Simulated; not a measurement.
# TePd: band structure with r2SCAN

Crystal: TePd.

```
Pd Te
1.0
     4.03477    0.00000    0.00000
    -2.01739    3.49422    0.00000
     0.00000    0.00000    3.93774
Pd Te
1 1
Direct
  0.00000 0.00000 0.00000
  0.66667 0.33333 0.50000
```

Measurements of this composition are mostly on another form, of space group No. 194.

```json
{"Program": "unnamed code", "Task": "band structure", "Functional": "r2SCAN", "Potentials or basis": "built-in PAW", "Cutoff": "500 eV (not typed: the program's choice for these potentials)", "k mesh": "8 × 8 × 7", "Occupations": "fermi-dirac, width 0.05 eV", "Spin": "no spin polarisation", "Path": "[[\"G\", \"M\", \"K\", \"G\", \"A\", \"L\", \"H\", \"A\"], [\"L\", \"M\"], [\"K\", \"H\"]]", "Points for each segment of the path": "14"}
```

```json
{
  "Pressure": "-12.2 GPa",
  "Band gap on the k mesh": "none (metal or under the smearing width)"
}
```

Stress tensor (GPa, compression positive):
```
-10.47   0.00   0.00
  0.00 -10.47   0.00
  0.00   0.00 -15.63
```

Levels at the corners of the path, in eV from the Fermi level:
| point | band 13 | band 14 | band 15 | band 16 | band 17 | band 18 | band 19 | band 20 | band 21 | band 22 |
| --- | --- | --- | --- | --- | --- | --- | --- | --- | --- | --- |
| Γ | -2.60 | -1.92 | -1.92 | -1.16 | 0.75 | 0.75 | 2.18 | 6.62 | 7.19 | 7.19 |
| M | -2.42 | -2.03 | -1.99 | -1.43 | -1.03 | 1.22 | 3.68 | 6.37 | 7.66 | 8.16 |
| K | -2.98 | -2.13 | -1.84 | -1.65 | -1.63 | 1.54 | 6.37 | 6.92 | 7.68 | 7.79 |
| Γ | -2.60 | -1.92 | -1.92 | -1.16 | 0.75 | 0.75 | 2.18 | 6.62 | 7.19 | 7.19 |
| A | -2.62 | -2.10 | -2.10 | -1.67 | 0.90 | 0.90 | 5.78 | 6.67 | 9.31 | 9.31 |
| L | -3.27 | -1.69 | -1.65 | -1.31 | -1.02 | 1.21 | 1.29 | 5.44 | 6.34 | 8.01 |
| H | -2.97 | -1.91 | -1.68 | -1.46 | -0.60 | 0.45 | 1.68 | 3.00 | 9.00 | 9.76 |
| A | -2.62 | -2.10 | -2.10 | -1.67 | 0.90 | 0.90 | 5.78 | 6.67 | 9.31 | 9.31 |
| L | -3.27 | -1.69 | -1.65 | -1.31 | -1.02 | 1.21 | 1.29 | 5.44 | 6.34 | 8.01 |
| M | -2.42 | -2.03 | -1.99 | -1.43 | -1.03 | 1.22 | 3.68 | 6.37 | 7.66 | 8.16 |
| K | -2.98 | -2.13 | -1.84 | -1.65 | -1.63 | 1.54 | 6.37 | 6.92 | 7.68 | 7.79 |
| H | -2.97 | -1.91 | -1.68 | -1.46 | -0.60 | 0.45 | 1.68 | 3.00 | 9.00 | 9.76 |

It took 21 s on 2 threads of Arm Neoverse V1, with other jobs on the host, peak memory 0.45 GiB.

Caveat: spin-orbit coupling is left out, which moves the levels of the heavy elements; the PAW data sets come from PBE, with cores solved anew for the run's functional, which leaves a small shift of forces and pressure.
